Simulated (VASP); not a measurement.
Input of a VASP 6.6.1 run:

The input POSCAR:

```
GeSe
1.0
    0.0000000000      2.8991525262      2.8991525262
    2.8991525262      0.0000000000      2.8991525262
    2.8991525262      2.8991525262      0.0000000000
Ge Se
1 1
Direct
    0.0000000000      0.0000000000      0.0000000000
    0.5000000000      0.5000000000      0.5000000000
```

Contents of INCAR.step1:

```
PREC = Accurate ; ENCUT = 520
EDIFF = 1E-5 ; ISMEAR = 0
SIGMA = 0.01 ; LREAL = F
LASPH = T ; NELM = 100
ALGO = Normal ; ISIF = 2
LWAVE = T ; LCHARG = F
GGA = PE ; NBANDS = 17
```

Contents of INCAR.step2:

```
PREC = Accurate ; ENCUT = 520
EDIFF = 1E-6 ; ISMEAR = 0
SIGMA = 0.01 ; LREAL = F
LASPH = T ; NELM = 100
ALGO = Normal ; ISIF = 2
LWAVE = F ; LCHARG = F
GGA = PE ; LHFCALC = T
HFSCREEN = 0.2079 ; PRECFOCK = Normal
ISTART = 1 ; NBANDS = 17
```

KPOINTS

```
Automatic mesh
0
Gamma
  6 6 6
```

Potentials or basis: VASP PAW PBE potentials, release 64 (Ge_d, Se).

Command:

```console
$ cat potpaw_PBE.64/Ge_d/POTCAR potpaw_PBE.64/Se/POTCAR > POTCAR
$ cp INCAR.step1 INCAR
$ mpirun -np 1 vasp_std > vasp.out
$ cp INCAR.step2 INCAR
$ mpirun -np 1 vasp_std > vasp.out
```

Q: Predict the pressure.

A: -4.9 GPa.

Q: Estimate the band gap on the k mesh.

A: 0.51 eV, direct.

Caveat: the PAW data sets were made with another functional, which shifts forces and pressure a little. A k mesh can miss the band edges.

Time and hardware: the HSE06 single point behind this (2 atoms in its input) took 25 min on one MPI rank of Intel Xeon 6975P-C (Granite Rapids). The host was shared, so the time is rough.
